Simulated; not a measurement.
Molecular dynamics on a 1×1×1 supercell (4 atoms) of Zn2TeS (ordering on zincblende), relaxed with r2SCAN. Forces come from PBE: Langevin thermostat and barostat (NPT), 450 K, steps of 1.5 fs. Spin polarisation is off, nuclei are classical, and the run is far too short for thermal averages. The structure comes from a prototype and may be hypothetical.

```yaml
crystal:
  lattice:
    - [2.0386266601, 1.177001651, 6.6565143921]
    - [-2.0386266601, 1.177001651, 6.6565143921]
    - [0.0, -2.3540033019, 6.6565143921]
  atoms:
    - { symbol: S, position: [-0.0004258613, -0.0004258613, -0.0004258613] }
    - { symbol: Te, position: [0.5011982786, 0.5011982786, 0.5011982786] }
    - { symbol: Zn, position: [0.6333611069, 0.6333611069, 0.6333611069] }
    - { symbol: Zn, position: [0.1158664758, 0.1158664758, 0.1158664758] }
kpoints:
  mp_grid: { grid: [4, 4, 4] }
hamiltonian:
  xc: pbe
scf:
  occupations: { method: fermi_dirac, width: 0.039 }
md:
  ensemble: npt_langevin
  temperature: 450
  timestep: 1.5
  n_steps: 40
  initial_velocities: maxwell_boltzmann
  seed: 3547
```

Run as `dft run input.yaml --threads 4 --pin off --max-ram 3686MiB --backend cpu --events-out ev --progress --plain --runs-dir out`. Wall time 2.6 min on 4 threads of Arm Neoverse N1, with other jobs on the host, load about 0.9 per core; peak host memory 0.57 GiB.

| step | t (fs) | T (K) | free energy F from step 0 (meV/atom) | kinetic energy (meV/atom) | pressure (GPa) | volume (Å³/atom) | largest force (eV/Å) |
| --- | --- | --- | --- | --- | --- | --- | --- |
| 0 | 0 | 338 | 0.0 | 43.6 | 2.17 | 23.96 | 0.06 |
| 1 | 1.5 | 296 | 0.1 | 38.2 | 2.14 | 23.96 | 0.10 |
| 2 | 3 | 292 | 0.4 | 37.7 | 2.14 | 23.97 | 0.15 |
| 3 | 4.5 | 335 | 0.8 | 43.3 | 2.15 | 23.98 | 0.21 |
| 4 | 6 | 291 | 1.3 | 37.7 | 2.08 | 24.00 | 0.27 |
| 5 | 7.5 | 327 | 2.1 | 42.3 | 2.06 | 24.03 | 0.34 |
| 6 | 9 | 284 | 3.0 | 36.7 | 1.98 | 24.07 | 0.40 |
| 7 | 10.5 | 218 | 3.9 | 28.1 | 1.87 | 24.10 | 0.46 |
| 8 | 12 | 238 | 4.8 | 30.7 | 1.83 | 24.14 | 0.50 |
| 9 | 13.5 | 208 | 5.8 | 26.9 | 1.74 | 24.17 | 0.54 |
| 10 | 15 | 169 | 6.7 | 21.8 | 1.64 | 24.22 | 0.58 |
| 11 | 16.5 | 204 | 7.7 | 26.4 | 1.57 | 24.27 | 0.62 |
| 12 | 18 | 177 | 8.6 | 22.8 | 1.43 | 24.33 | 0.65 |
| 13 | 19.5 | 166 | 9.5 | 21.5 | 1.29 | 24.40 | 0.67 |
| 14 | 21 | 200 | 10.6 | 25.9 | 1.19 | 24.46 | 0.70 |
| 15 | 22.5 | 301 | 12.1 | 38.9 | 1.14 | 24.52 | 0.73 |
| 16 | 24 | 273 | 13.7 | 35.3 | 1.02 | 24.59 | 0.76 |
| 17 | 25.5 | 203 | 15.2 | 26.2 | 0.87 | 24.65 | 0.79 |
| 18 | 27 | 160 | 16.3 | 20.7 | 0.75 | 24.71 | 0.81 |
| 19 | 28.5 | 182 | 17.4 | 23.6 | 0.69 | 24.76 | 0.83 |
| 20 | 30 | 165 | 18.2 | 21.4 | 0.58 | 24.81 | 0.84 |
| 21 | 31.5 | 181 | 19.1 | 23.4 | 0.46 | 24.87 | 0.85 |
| 22 | 33 | 179 | 20.2 | 23.1 | 0.32 | 24.95 | 0.86 |
| 23 | 34.5 | 207 | 21.3 | 26.8 | 0.16 | 25.04 | 0.87 |
| 24 | 36 | 176 | 22.3 | 22.8 | -0.06 | 25.15 | 0.86 |
| 25 | 37.5 | 199 | 23.2 | 25.7 | -0.23 | 25.24 | 0.85 |
| 26 | 39 | 240 | 23.9 | 31.1 | -0.36 | 25.33 | 0.84 |
| 27 | 40.5 | 282 | 24.9 | 36.4 | -0.51 | 25.42 | 0.82 |
| 28 | 42 | 289 | 26.1 | 37.4 | -0.68 | 25.51 | 0.81 |
| 29 | 43.5 | 296 | 27.4 | 38.2 | -0.84 | 25.61 | 0.79 |
| 30 | 45 | 290 | 28.6 | 37.5 | -1.01 | 25.71 | 0.77 |
| 31 | 46.5 | 298 | 29.9 | 38.5 | -1.19 | 25.82 | 0.75 |
| 32 | 48 | 261 | 31.0 | 33.7 | -1.38 | 25.93 | 0.72 |
| 33 | 49.5 | 253 | 31.9 | 32.7 | -1.53 | 26.02 | 0.69 |
| 34 | 51 | 321 | 32.8 | 41.5 | -1.64 | 26.11 | 0.67 |
| 35 | 52.5 | 309 | 33.7 | 39.9 | -1.78 | 26.20 | 0.65 |
| 36 | 54 | 337 | 34.6 | 43.5 | -1.89 | 26.28 | 0.63 |
| 37 | 55.5 | 332 | 35.7 | 42.9 | -2.03 | 26.37 | 0.62 |
| 38 | 57 | 293 | 36.8 | 37.8 | -2.17 | 26.46 | 0.60 |
| 39 | 58.5 | 268 | 37.7 | 34.6 | -2.28 | 26.53 | 0.58 |
| 40 | 60 | 281 | 38.4 | 36.3 | -2.35 | 26.58 | 0.57 |

The temperature starts at 338 K, is lowest at step 18 (160 K, 27 fs) and ends at 281 K. The thermostat hasn't had time to restore it. The atoms start on their lattice sites with kinetic energy alone, so much of it first passes into potential energy. The first value is 3/4 of the setting, since velocities are drawn without the motion of the centre of mass and T is counted over all atoms.

Positions (Å) and forces (eV/Å) at step 40:
```
cell (Å): 2.110 1.218 6.891; -2.110 1.218 6.891; 0.000 -2.437 6.891
S    0.000   0.038   0.057     0.364  -0.226  -0.064
Te  -0.039  -0.006  10.407     0.092  -0.496  -0.095
Zn   0.192   0.013  13.096    -0.397   0.175  -0.006
Zn  -0.036  -0.185   2.393    -0.058   0.547   0.165
```
